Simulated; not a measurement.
Charge transition levels of O started on a P site in zincblende AlP

Supercell of 64 atoms (a = 10.940 Å, b = 10.940 Å, c = 10.940 Å, α = 90.00°, β = 90.00°, γ = 90.00°), the single k point (¼, ¼, ¼) without its symmetry partners, the program with PAW and plane waves, without spin–orbit coupling. Each charge state was relaxed with PBEsol; other functionals are single points on PBEsol atoms; where several starts ran, each row takes the lowest. The valence top and gap of the host come from its small cell on a dense mesh, with the band extrema sought between the mesh points, lined up by the mean potential. Energies hold the monopole and alignment terms (assumed dielectric constant 9.8) and put the Fermi level at the host's valence top.

PBEsol (host gap 1.45 eV):

| charge | energy less that of q = +1 (eV) | moment (μB) | nearest atoms to the placed atom or the middle of the vacant sites (Å) |
| --- | --- | --- | --- |
| +1 | 0.000 | 0 (no spin) | Al 2.12, Al 2.12, Al 2.13, Al 2.13 |
| 0* | 1.030 | 1.0 | Al 2.06, Al 2.10, Al 2.10, Al 2.11 |
| −1* | 2.521 | 0 (no spin) | Al 2.02, Al 2.08, Al 2.08, Al 2.08 |

Where do the PBEsol transition levels lie? A level (q/q′) is [E(q′) − E(q)]/(q − q′).

Among the charges computed, from the valence top: (+1/0) at 1.03 eV (with a starred state); (0/−1) at 1.49 eV (with a starred state), above the gap.

HSE06 (host gap 2.28 eV):

```
charge  energy less that of q = +1 (eV)  moment (μB)  nearest atoms to the placed atom or the middle of the vacant sites (Å)
    +1                            0.000  0 (no spin)                                      Al 2.12, Al 2.12, Al 2.13, Al 2.13
     0                            1.692          1.0                                      Al 2.06, Al 2.10, Al 2.10, Al 2.11
    −1                            3.896  0 (no spin)                                      Al 2.02, Al 2.08, Al 2.08, Al 2.08
```

Where do the HSE06 transition levels lie? A level (q/q′) is [E(q′) − E(q)]/(q − q′).

Among the charges computed, from the valence top: (+1/0) at 1.69 eV; (0/−1) at 2.20 eV.

By HSE06 the formation energies against the elements at the valence top are -2.22 eV (q = +1), -0.52 eV (q = 0), 1.68 eV (q = −1). Which of these states is stable with the Fermi level 1.71 eV above the valence top?

E(q) + q·E_F gives -0.51 eV (q = +1), -0.52 eV (q = 0), -0.03 eV (q = −1), so q = 0.

* the charge sits partly or wholly in a band of the host, so this cell can't place a level with this state, and a match or miss with it says little.

A level within a few tenths of an eV of an edge may be shallow, or near the edge only because that functional's gap is too small. A cell of this size at one k point can't place a shallow carrier.

By PBEsol the host's top filled band at this k point lies 0.15 eV below the valence top and its lowest empty band 0.48 eV above the conduction edge. A charge in those bands shifts the levels by as much, and the point-charge term doesn't apply to it.

A level outside the gap means that one of its two charge states isn't stable for a Fermi level in the gap, in this cell.

With HSE06, oxygen on the phosphorus site is a deep donor, its (+1/0) level at 1.69 eV lying high in the 2.28 eV gap but well clear of the conduction edge. Oxygen brings one more valence electron than phosphorus, in line with the neutral state's moment of 1.0 μB. The depth probably reflects oxygen's strong electronegativity and compact orbitals, which pull a symmetric state of oxygen s and neighbouring Al character down from the conduction band. Whether the centre also binds a second electron remains open, since (0/−1) lies too near the conduction edge.

The negative formation energies of the positive and neutral states at the valence top fit the strong affinity of aluminium for oxygen. They don't establish spontaneous uptake under equilibrium growth, because aluminium oxide would cap the oxygen chemical potential well below that of the element. Relaxing the neutral state with HSE06 could shift the donor level, as its present geometry comes from a PBEsol state with band-like charge.

Wall times: PBEsol relaxation (3 runs, 64 atoms), 3.8 to 4 s each on one NVIDIA GB200 GPU, with 8 threads; PBEsol single point (6 runs), 0.7 to 21 s each on 7 to 8 threads, plus one NVIDIA GB300 GPU for 3 of the runs; HSE06 single point (9 runs), 3.9 s to 16 min each on 7 to 8 threads, plus one NVIDIA GB200 or GB300 GPU for 6 of the runs. They ran on 7 to 8 threads of Arm Neoverse V2 (where recorded), plus one NVIDIA GB200 or GB300 GPU for 12 of the runs. Launch command of the longest: `dft run in.yaml --threads 8 --pin off --max-ram 118750MiB --runs-dir r --events-out ev --progress --plain --backend cuda --devices 0,`. Each time covers all that its run computed. Some machines were shared, so the times are rough. The program was a development build.
